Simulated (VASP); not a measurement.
# Settings for Mg: RPA pressure from two volumes

Mg, P6/mmm (no. 191), 1 atom in the cell. PBE, RPA total energies; PAW potentials Mg_GW (PBE set). VASP 6.6.1.

Wanted: RPA pressure within 0.5 GPa.

Volumes (share of the given one): 0.97, 1.03; Procedure: DFT and exact exchange, then all-in-one ACFDT on the same mesh.

The series start from Plane-wave cutoff ENCUT (eV): 200; k mesh: 8x8x7; Smearing width SIGMA (eV): 0.1; Frequency points NOMEGA: 16; Share of all bands kept (NBANDSEXACT over plane waves): 1. Each series keeps the choices made before it, and each single choice may use up half of a tolerance. Times cover all steps of a run.

## Plane-wave cutoff ENCUT (eV)

| Plane-wave cutoff ENCUT (eV) | RPA pressure (GPa) | Time (s) |
|---|---|---|
| 150 | 1.61 | 118 |
| 200 | 1.51 | 210 |
| 250 | 1.49 | 297 |
| 300 (reference) | 1.48 | 487 |

## k mesh

| k mesh | RPA pressure (GPa) | Time (s) |
|---|---|---|
| 2x2x2 | 1.90 | 60 |
| 4x4x3 | 1.28 | 56 |
| 6x6x5 | 1.92 | 57 |
| 8x8x7 (reference) | 1.61 | 118 |

## Smearing width SIGMA (eV)

| Smearing width SIGMA (eV) | RPA pressure (GPa) | Time (s) |
|---|---|---|
| 0.2 | 1.65 | 128 |
| 0.1 | 1.61 | 118 |
| 0.05 (reference) | 1.56 | 135 |

These runs use the 8 × 8 × 7 mesh, and narrower widths need denser meshes.

## Frequency points NOMEGA

| Frequency points NOMEGA | RPA pressure (GPa) | Time (s) |
|---|---|---|
| 6 | 14.37 | 65 |
| 8 | 2.83 | 74 |
| 12 | 1.65 | 95 |
| 16 | 1.65 | 128 |
| 24 (reference) | 1.65 | 210 |

## Share of all bands kept (NBANDSEXACT over plane waves)

| Share of all bands kept (NBANDSEXACT over plane waves) | RPA pressure (GPa) | Time (s) |
|---|---|---|
| 0.2 | 1.55 | 73 |
| 0.4 | 1.16 | 81 |
| 0.7 | 1.56 | 87 |
| 1 (reference) | 1.65 | 95 |

## Question

The rows run from the loosest to the tightest. For each series: choose the loosest value from which every tighter one stays within half of the tolerance.

## Answer

- Plane-wave cutoff ENCUT (eV): 150
- k mesh: 8x8x7, the tightest run, since the next looser one is off by more than half of the tolerance (convergence isn't shown beyond it)
- Smearing width SIGMA (eV): 0.2
- Frequency points NOMEGA: 12
- Share of all bands kept (NBANDSEXACT over plane waves): 0.7

## All choices together

| Input | RPA pressure (GPa) | Time (s) |
|---|---|---|
| exchange kernel cut off, as for an insulator (naive) | 1.68 | 210 |
| chosen settings | 1.56 | 87 |
| reference settings throughout | 1.46 | 705 |

The chosen settings stay within the tolerance of the reference run, but the reference itself isn't shown to be converged in: k mesh.

## The input

INCAR.step1:
```
ISMEAR   = 0              # smearing method
SIGMA    = 0.2            # smearing width, eV
EDIFF    = 1E-8           # SCF threshold, eV
PREC     = Accurate       # precision mode
LASPH    = True           # aspherical terms in the spheres
LREAL    = False          # projectors in reciprocal space
LCHARG   = False          # write CHGCAR
ENCUT    = 150            # plane-wave cutoff, eV
GGA      = PE             # functional
LWAVE    = True           # write WAVECAR
ALGO     = Normal         # electronic algorithm
KPAR     = 8             
```

INCAR.step2, as INCAR.step1 but for:
```
- LWAVE = True
- ALGO = Normal
+ ALGO = Eigenval
+ NELM = 1
+ LWAVE = False
+ PRECFOCK = Fast
+ LHFCALC = True
+ AEXX = 1.0
+ ALDAC = 0.0
+ AGGAC = 0.0
```

INCAR.step3:
```
ISMEAR   = 0              # smearing method
SIGMA    = 0.2            # smearing width, eV
EDIFF    = 1E-8           # SCF threshold, eV
PREC     = Accurate       # precision mode
LASPH    = True           # aspherical terms in the spheres
LREAL    = False          # projectors in reciprocal space
LCHARG   = False          # write CHGCAR
ENCUT    = 150            # plane-wave cutoff, eV
GGA      = PE             # functional
ALGO     = ACFDT          # electronic algorithm
NOMEGA   = 12             # frequency points
LWAVE    = False          # write WAVECAR
PRECFOCK = Fast         
ESF_SPLINES= True         
NBANDSEXACT= 74            
```

INCAR.step6, as INCAR.step3 but for:
```
- NBANDSEXACT = 74
+ NBANDSEXACT = 78
```

KPOINTS:
```
Automatic mesh
0
Gamma
  8 8 7
  0 0 0
```

POSCAR.step1:
```
Mg
1.0
    3.0194865847      0.0000000000      0.0000000000
   -1.5097432924      2.6149520888      0.0000000000
    0.0000000000      0.0000000000      3.0140795320
Mg
1
Direct
    0.0000000000      0.0000000000      0.0000000000
```

POSCAR.step4:
```
Mg
1.0
    3.0805027529      0.0000000000      0.0000000000
   -1.5402513765      2.6677936404      0.0000000000
    0.0000000000      0.0000000000      3.0749864374
Mg
1
Direct
    0.0000000000      0.0000000000      0.0000000000
```

Commands (each step's output is kept before the next begins):
```
cat potpaw_PBE.64/Mg_GW/POTCAR > POTCAR
cp INCAR.step1 INCAR
cp POSCAR.step1 POSCAR
mpirun -np 8 vasp_std > vasp.out
cp INCAR.step2 INCAR
mpirun -np 8 vasp_std > vasp.out
rm WAVECAR CHG
cp INCAR.step3 INCAR
mpirun -np 8 vasp_std > vasp.out
rm WAVECAR CHG
cp INCAR.step1 INCAR
cp POSCAR.step4 POSCAR
mpirun -np 8 vasp_std > vasp.out
cp INCAR.step2 INCAR
mpirun -np 8 vasp_std > vasp.out
rm WAVECAR CHG
cp INCAR.step6 INCAR
mpirun -np 8 vasp_std > vasp.out
```

The naive input happens to agree within the tolerance here, in 210 s.

The chosen input took VASP 6.6.1 87 s on 8 cores (Intel Xeon Platinum 8259CL @ 2.50GHz (Skylake/Cascade Lake)), a shared host.
